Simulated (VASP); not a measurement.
# Lattice of HfO2, functional by functional, part 2 of 3

Which functional gives which lattice for HfO2? The starting structure is a measured crystal structure from the Crystallography Open Database. The first relaxation on each setting starts from this cell expanded by 3 % in volume.

VASP 6.6.1.

Results so far: PBEsol 11.28 Å³ an atom; LDA 11.01 Å³ an atom.

### Step 4. Relaxation with PBE

Level of this step: PBE; plane waves and PAW (Hf_pv, O) (VASP).

PBE, the usual starting point, adds the gradient of the density. This run starts from the cell of an earlier relaxation, which isn't shown; the restart sets up the plane waves anew.

Input file INCAR:

```
SYSTEM = HfO2
PREC = Accurate
ENCUT = 520
EDIFF = 1E-06
NELM = 100
ISMEAR = 0
SIGMA = 0.03
LREAL = .FALSE.
ALGO = Normal
GGA = PE
NBANDS = 56
LASPH = .TRUE.
LORBIT = 11
LWAVE = .FALSE.
LCHARG = .FALSE.
KPAR = 8
NCORE = 2
IBRION = 2
NSW = 50
ISIF = 3
EDIFFG = -0.006
```

Input file POSCAR:

```
HfO2
1.0
    5.1408683262      0.0000000000     -0.0229385429
    0.0000000000      5.1899556002      0.0000000000
   -0.8722317828      0.0000000000      5.2544615790
Hf O
4 8
Direct
    0.2758293097      0.4573525318      0.7079394310
    0.7241706903      0.9573525318      0.7920605690
    0.7241706903      0.5426474682      0.2920605690
    0.2758293097      0.0426474682      0.2079394310
    0.4490601782      0.7428021556      0.9771757097
    0.5509398218      0.2428021556      0.5228242903
    0.5509398218      0.2571978444      0.0228242903
    0.4490601782      0.7571978444      0.4771757097
    0.0671775599      0.1713852008      0.8483040060
    0.9328224401      0.6713852008      0.6516959940
    0.9328224401      0.8286147992      0.1516959940
    0.0671775599      0.3286147992      0.3483040060
```

Input file KPOINTS:

```
Automatic mesh
0
Gamma
4 4 4
0 0 0
```

PAW data sets: Hf_pv and O (PBE family, release 64).

Command:

```sh
$ mpirun -np 16 vasp_std
```

Output:

```text
[banner, memory and clock lines left out]
running   16 mpi-ranks, on    1 nodes
[...]
LDA part: xc-table for (Slater+PW92), standard interpolation
 POSCAR, INCAR and KPOINTS ok, starting setup
[...]
entering main loop
       N       E                     dE             d eps       ncg     rms          rms(c)
DAV:   1     0.566523944440E+03    0.56652E+03   -0.50300E+04  3360   0.157E+03
DAV:   2    -0.108284531891E+03   -0.67481E+03   -0.65445E+03  4208   0.406E+02
DAV:   3    -0.143409559825E+03   -0.35125E+02   -0.34981E+02  3920   0.843E+01
DAV:   4    -0.143886745141E+03   -0.47719E+00   -0.47627E+00  4232   0.107E+01
[...]
DAV:  14    -0.122071229404E+03   -0.46595E-05   -0.21655E-05  4320   0.235E-02    0.558E-02
DAV:  15    -0.122071231144E+03   -0.17400E-05   -0.23959E-06  3176   0.732E-03    0.827E-03
DAV:  16    -0.122071230912E+03    0.23280E-06   -0.27922E-07  2376   0.263E-03
   1 F= -.12207123E+03 E0= -.12207123E+03  d E =-.122071E+03
[...]
reached required accuracy - stopping structural energy minimisation
```

Run time: 24 s. Hardware: 16 MPI ranks of Intel Xeon Platinum 8259CL at 2.50GHz (Skylake/Cascade Lake), shared host; peak memory 4.1 GiB; 5.5 min of CPU time.

From OUTCAR (step 4):

```text
  Total       -0.0506943     -0.0623995     -0.0470251      0.0000000      0.0000000     -0.0155278
  in kB       -0.5797798     -0.7136503     -0.5378163      0.0000000      0.0000000     -0.1775886
  external PRESSURE =      -0.6104155 kB  Pullay stress =       0.0000000 kB

 POSITION                                       TOTAL-FORCE (eV/Angst)
 -----------------------------------------------------------------------------------
      0.80051      2.37364      3.71351        -0.000784     -0.002598     -0.001899
      3.03201      4.96862      4.14524         0.000784     -0.002598      0.001899
      3.46812      2.81632      1.51801         0.000784      0.002598      0.001899
      1.23663      0.22134      1.08628        -0.000784      0.002598     -0.001899
      1.45624      3.85511      5.12423        -0.000610      0.000328      0.003451
      2.37629      1.26013      2.73452         0.000610      0.000328     -0.003451
      2.81240      1.33485      0.10729         0.000610     -0.000328     -0.003451
      1.89235      3.92982      2.49700        -0.000610     -0.000328      0.003451
     -0.39457      0.88948      4.45584        -0.002319     -0.003469      0.001295
      4.22709      3.48446      3.40291         0.002319     -0.003469     -0.001295
      4.66320      4.30047      0.77568         0.002319      0.003469     -0.001295
      0.04155      1.70550      1.82861        -0.002319      0.003469      0.001295
 -----------------------------------------------------------------------------------
    total drift:                                0.000000      0.000000      0.000000

  FREE ENERGIE OF THE ION-ELECTRON SYSTEM (eV)
  ---------------------------------------------------
  free  energy   TOTEN  =      -122.0712309115 eV

  energy  without entropy=     -122.0712309115  energy(sigma->0) =     -122.07123091

[... 2 parts as in an earlier step ...]

[... 2 further parts left out ...]
[key lines of the parts left out:]
E-fermi :   3.1698
```

With PBE the relaxed cell holds 11.674 Å³ an atom, +1.29 % against the measured cell, with a = 5.141 Å, b = 5.190 Å and c = 5.326 Å. That is +3.47 % from PBEsol. Pressures at 0.985 and 1.015 times this volume, from two more relaxations that aren't shown, give a bulk modulus of 197.2 GPa.

### Step 5. Relaxation with PBEsol + D3(BJ)

D3 with Becke-Johnson damping keeps a finite attraction at short range. This run starts from the cell of an earlier relaxation, which isn't shown; the restart sets up the plane waves anew.

INCAR: that of step 4 with these lines changed.

```diff
@@ -9,3 +9,4 @@
 ALGO = Normal
-GGA = PE
+GGA = PS
+IVDW = 12
 NBANDS = 56
```

Input file POSCAR:

```
HfO2
1.0
    5.0370922053      0.0000000000     -0.0036864411
    0.0000000000      5.1541061319      0.0000000000
   -0.8355975364      0.0000000000      5.1226885620
Hf O
4 8
Direct
    0.2778477159      0.4578526488      0.7079688095
    0.7221522841      0.9578526488      0.7920311905
    0.7221522841      0.5421473512      0.2920311905
    0.2778477159      0.0421473512      0.2079688095
    0.4452322545      0.7405611228      0.9829600879
    0.5547677455      0.2405611228      0.5170399121
    0.5547677455      0.2594388772      0.0170399121
    0.4452322545      0.7594388772      0.4829600879
    0.0766116240      0.1525004233      0.8318870085
    0.9233883760      0.6525004233      0.6681129915
    0.9233883760      0.8474995767      0.1681129915
    0.0766116240      0.3474995767      0.3318870085
```

KPOINTS is that of step 4.

Command:

```sh
$ mpirun -np 16 vasp_std
```

Output:

```text
[banner, memory and clock lines left out]
running   16 mpi-ranks, on    1 nodes
[...]
[... a notice as in an earlier step ...]

 LDA part: xc-table for (Slater+PW92), standard interpolation
 POSCAR, INCAR and KPOINTS ok, starting setup
[...]
entering main loop
       N       E                     dE             d eps       ncg     rms          rms(c)
DAV:   1     0.564472045452E+03    0.56447E+03   -0.50349E+04  3360   0.158E+03
DAV:   2    -0.111850858429E+03   -0.67632E+03   -0.65508E+03  4224   0.410E+02
DAV:   3    -0.146244446119E+03   -0.34394E+02   -0.34250E+02  3936   0.842E+01
DAV:   4    -0.146691297401E+03   -0.44685E+00   -0.44610E+00  4192   0.104E+01
[...]
DAV:  13    -0.127352502986E+03    0.16105E-04   -0.10230E-04  3936   0.444E-02    0.345E-02
DAV:  14    -0.127352504463E+03   -0.14776E-05   -0.11785E-05  4304   0.174E-02    0.333E-02
DAV:  15    -0.127352505333E+03   -0.86935E-06   -0.15995E-06  2568   0.626E-03
   1 F= -.13001781E+03 E0= -.13001781E+03  d E =-.130018E+03
[...]
DAV:   2    -0.127354784688E+03    0.23425E-03   -0.11859E-03  3840   0.150E-01    0.914E-02
DAV:   3    -0.127354743891E+03    0.40797E-04   -0.46587E-05  3784   0.388E-02    0.482E-02
DAV:   4    -0.127354734053E+03    0.98378E-05   -0.30023E-05  3976   0.264E-02    0.395E-02
DAV:   5    -0.127354734027E+03    0.25543E-07   -0.19067E-06  2736   0.608E-03
   2 F= -.13001779E+03 E0= -.13001779E+03  d E =0.193001E-04
 trial-energy change:    0.000019  1 .order    0.000015   -0.000076    0.000105
 step:   0.3829(harm=  0.4187)  dis= 0.00009  next Energy=  -130.017820 (dE=-0.143E-04)
[...]
N       E                     dE             d eps       ncg     rms          rms(c)
DAV:   1    -0.127353484373E+03    0.12497E-02   -0.43749E-03  3552   0.343E-01    0.208E-01
DAV:   2    -0.127353398391E+03    0.85982E-04   -0.43357E-04  3816   0.915E-02    0.548E-02
DAV:   3    -0.127353383283E+03    0.15108E-04   -0.16243E-05  3752   0.228E-02    0.257E-02
DAV:   4    -0.127353379690E+03    0.35931E-05   -0.11793E-05  3936   0.167E-02    0.215E-02
DAV:   5    -0.127353379862E+03   -0.17272E-06   -0.78160E-07  2200   0.400E-03
   3 F= -.13001782E+03 E0= -.13001782E+03  d E =-.136170E-04
[...]
reached required accuracy - stopping structural energy minimisation
```

Wall time 60 s (16 MPI ranks); peak memory 4.5 GiB; 16 min of CPU time.

OUTCAR, selected parts (step 5):

```text
 Edisp (eV)   -2.66305

 Edisp (eV)   -2.66444

  Total      -0.00108    -0.02717    -0.00843     0.00000     0.00000    -0.00844
  in kB      -0.01303    -0.32721    -0.10152     0.00000     0.00000    -0.10168
  external pressure =       -0.15 kB  Pullay stress =        0.00 kB

 POSITION                                       TOTAL-FORCE (eV/Angst)
 -----------------------------------------------------------------------------------
      0.80813      2.36004      3.62606        -0.002017      0.000055     -0.001361
      2.97611      4.93728      4.05509         0.002017      0.000055      0.001361
      3.39397      2.79445      1.49348         0.002017     -0.000055      0.001361
      1.22599      0.21721      1.06445        -0.002017     -0.000055     -0.001361
      1.42144      3.81726      5.03428        -0.002081      0.002254      0.000427
      2.36281      1.24002      2.64686         0.002081      0.002254     -0.000427
      2.78066      1.33722      0.08525         0.002081     -0.002254     -0.000427
      1.83929      3.91446      2.47268        -0.002081     -0.002254      0.000427
     -0.30932      0.78597      4.26166        -0.000926     -0.002474      0.000980
      4.09356      3.36322      3.41949         0.000926     -0.002474     -0.000980
      4.51142      4.36851      0.85788         0.000926      0.002474     -0.000980
      0.10854      1.79127      1.70005        -0.000926      0.002474      0.000980
 -----------------------------------------------------------------------------------
    total drift:                               -0.000000     -0.000000      0.000000

  FREE ENERGIE OF THE ION-ELECTRON SYSTEM (eV)
  ---------------------------------------------------
  free  energy   TOTEN  =      -130.0178197256 eV

  energy  without entropy=     -130.0178197256  energy(sigma->0) =     -130.01781973

[... 2 parts as in an earlier step ...]

[... 2 further parts left out ...]
[key lines of the parts left out:]
E-fermi :   3.4640
```

With PBEsol + D3(BJ) the relaxed cell holds 11.085 Å³ an atom, -3.82 % against the measured cell, with a = 5.038 Å, b = 5.154 Å and c = 5.191 Å. That is -1.75 % from PBEsol. Pressures at 0.985 and 1.015 times this volume, from two more relaxations that aren't shown, give a bulk modulus of 173.0 GPa.

### Step 6. Relaxation with r2SCAN

r2SCAN adds the kinetic-energy density, costs more than a GGA and is run with LASPH. This run starts from the cell of an earlier relaxation, which isn't shown; the restart sets up the plane waves anew.

INCAR: that of step 5 with these lines changed.

```diff
@@ -9,6 +9,5 @@
 ALGO = Normal
-GGA = PS
-IVDW = 12
+METAGGA = R2SCAN
+LASPH = .TRUE.
 NBANDS = 56
-LASPH = .TRUE.
 LORBIT = 11
```

Input file POSCAR:

```
HfO2
1.0
    5.0909749569      0.0000000000     -0.0129883542
    0.0000000000      5.1610483139      0.0000000000
   -0.8535158636      0.0000000000      5.1962682371
Hf O
4 8
Direct
    0.2763068157      0.4583174003      0.7078357550
    0.7236931843      0.9583174003      0.7921642450
    0.7236931843      0.5416825997      0.2921642450
    0.2763068157      0.0416825997      0.2078357550
    0.4476642896      0.7421087224      0.9792363548
    0.5523357104      0.2421087224      0.5207636452
    0.5523357104      0.2578912776      0.0207636452
    0.4476642896      0.7578912776      0.4792363548
    0.0708037240      0.1647698082      0.8426157869
    0.9291962760      0.6647698082      0.6573842131
    0.9291962760      0.8352301918      0.1573842131
    0.0708037240      0.3352301918      0.3426157869
```

KPOINTS is that of step 5.

Command:

```sh
$ mpirun -np 16 vasp_std
```

Output:

```text
[banner, memory and clock lines left out]
running   16 mpi-ranks, on    1 nodes
[...]
[... a notice as in an earlier step ...]

 LDA part: xc-table for (None), standard interpolation
 POSCAR, INCAR and KPOINTS ok, starting setup
[...]
entering main loop
       N       E                     dE             d eps       ncg     rms          rms(c)
DAV:   1     0.410989787669E+03    0.41099E+03   -0.51822E+04  3368   0.162E+03
DAV:   2    -0.286556861745E+03   -0.69755E+03   -0.67806E+03  4208   0.420E+02
DAV:   3    -0.321818471021E+03   -0.35262E+02   -0.35120E+02  3992   0.860E+01
DAV:   4    -0.322285469627E+03   -0.46700E+00   -0.46612E+00  4200   0.108E+01
[...]
DAV:  15    -0.275213910274E+03    0.18543E-05   -0.91260E-06  4072   0.139E-02    0.501E-03
DAV:  16    -0.275213911601E+03   -0.13267E-05   -0.21072E-06  2656   0.672E-03    0.138E-02
DAV:  17    -0.275213911308E+03    0.29346E-06   -0.20968E-07  2368   0.240E-03
   1 F= -.27521391E+03 E0= -.27521391E+03  d E =-.275214E+03
[...]
reached required accuracy - stopping structural energy minimisation
```

The job ended after 61 s (16 MPI ranks; peak memory 4.1 GiB).

Parts of OUTCAR (step 6):

```text
  Total        0.0096990      0.0061999      0.0132701      0.0000000      0.0000000      0.0189010
  in kB        0.1138641      0.0727860      0.1557891      0.0000000      0.0000000      0.2218949
  external PRESSURE =       0.1141464 kB  Pullay stress =       0.0000000 kB

 POSITION                                       TOTAL-FORCE (eV/Angst)
 -----------------------------------------------------------------------------------
      0.80252      2.36540      3.67452        -0.001519     -0.000751     -0.003287
      3.00818      4.94592      4.10690         0.001519     -0.000751      0.003287
      3.43494      2.79565      1.50876         0.001519      0.000751      0.003287
      1.22928      0.21513      1.07638        -0.001519      0.000751     -0.003287
      1.44325      3.83006      5.08256        -0.000688     -0.000389     -0.003679
      2.36745      1.24953      2.69885         0.000688     -0.000389      0.003679
      2.79421      1.33099      0.10072         0.000688      0.000389      0.003679
      1.87001      3.91151      2.48443        -0.000688      0.000389     -0.003679
     -0.35873      0.85038      4.37754        -0.002118      0.001564      0.004192
      4.16943      3.43091      3.40388         0.002118      0.001564     -0.004192
      4.59619      4.31066      0.80574         0.002118     -0.001564     -0.004192
      0.06803      1.73014      1.77940        -0.002118     -0.001564      0.004192
 -----------------------------------------------------------------------------------
    total drift:                               -0.000000      0.000000     -0.000000

  FREE ENERGIE OF THE ION-ELECTRON SYSTEM (eV)
  ---------------------------------------------------
  free  energy   TOTEN  =      -275.2139113077 eV

  energy  without entropy=     -275.2139113077  energy(sigma->0) =     -275.21391131

[... 2 parts as in an earlier step ...]

[... 2 further parts left out ...]
[key lines of the parts left out:]
E-fermi :   3.0113
```

With r2SCAN the relaxed cell holds 11.373 Å³ an atom, -1.32 % against the measured cell, with a = 5.091 Å, b = 5.161 Å and c = 5.266 Å. That is +0.80 % from PBEsol. Pressures at 0.985 and 1.015 times this volume, from two more relaxations that aren't shown, give a bulk modulus of 201.9 GPa.

[end of part 2 of 3]

[Lines on the potential files, build, host, timing and source positions are cut from VASP's logs without a mark.]

[Logs are printed without paths, hosts, clocks, repeated set-up lines and the standing remarks that a program may print on its own settings, such as how far it seeks lower states.]

[Hosts, paths, dates, database ids (printed as entryN), source tags and the programs' standing remarks are cut or masked in the printed files.]
